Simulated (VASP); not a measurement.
Wanted: the native input for a VASP 6.6.1 run.

| Quantity | Value |
| --- | --- |
| Task | single point |
| Functional | PBE |
| Potentials or basis | VASP PAW PBE potentials, release 64 (C, N) |
| Cutoff | 520 eV |
| k mesh | 2 × 2 × 1 |
| Occupations | gaussian, width 0.02 eV |
| Spin | no spin polarisation |
| Dipole correction | no |
| Further INCAR settings | LREAL = Auto; ALGO = Fast; EDIFF = 1e-06; NBANDS = 57 |

The structure of C9N lies in POSCAR:

```
C9N
1.0
    7.3980000000      0.0000000000      0.0000000000
   -3.6990000000      6.4068560000      0.0000000000
    0.0000000000      0.0000000000     13.0000000000
C N
18 2
Direct
    0.0065294168      0.0129631677      0.0651334666
    0.2297302400      0.1258807900      0.0693239682
    0.0087618196      0.3460365698      0.0666982894
    0.2282403075      0.4558450043      0.0667356876
    0.0072919003      0.6759995431      0.0693423434
    0.2304846507      0.7889365429      0.0651878051
    0.3434387236      0.0121388281      0.0693395880
    0.5602026983      0.1175974406      0.0734920444
    0.3351789226      0.3426409259      0.0735484079
    0.5583888387      0.4610533092      0.1031387128
    0.3403678414      0.6790419471      0.0666297715
    0.5635944846      0.7912101386      0.0667895756
    0.6734172020      0.0106806883      0.0667416991
    0.8966237867      0.1228398647      0.0665806108
    0.6786425923      0.3408192772      0.1030146623
    0.9018428013      0.4592553345      0.0734671060
    0.6768063196      0.6842950601      0.0736218504
    0.8935591488      0.7897460403      0.0693598165
    0.6681248616      0.3513589202      0.2204867722
    0.5691437940      0.4501790472      0.2205986524
```

The cell was built by a generator and needn't be a form met in nature.

One way to write it, as run:

INCAR

```
  PREC = Accurate
  ENCUT = 520
  EDIFF = 1E-6
  ISMEAR = 0
  SIGMA = 0.02
  LREAL = Auto
  LASPH = T
  NELM = 100
  ALGO = Fast
  ISIF = 2
  LWAVE = F
  LCHARG = F
  GGA = PE
  NBANDS = 57
```

KPOINTS

```
Automatic mesh
0
Gamma
  2 2 1
```

Potentials or basis: VASP PAW PBE potentials, release 64 (C, N).

The run is started by

```bash
$ cat potpaw_PBE.64/C/POTCAR potpaw_PBE.64/N/POTCAR > POTCAR
$ mpirun -np 1 vasp_std > vasp.out
```

Results of the run:

```
Largest force          : 0.225 eV/Å
Band gap on the k mesh : 0.38 eV, direct
```

Caveat: the k mesh is coarse (spacing up to 0.49 Å⁻¹), so the values aren't converged.

Run time: 7.5 min on 1 thread of Intel(R) Xeon(R) Platinum 8488C (Sapphire Rapids), on a shared host, peak memory 0.67 GiB.
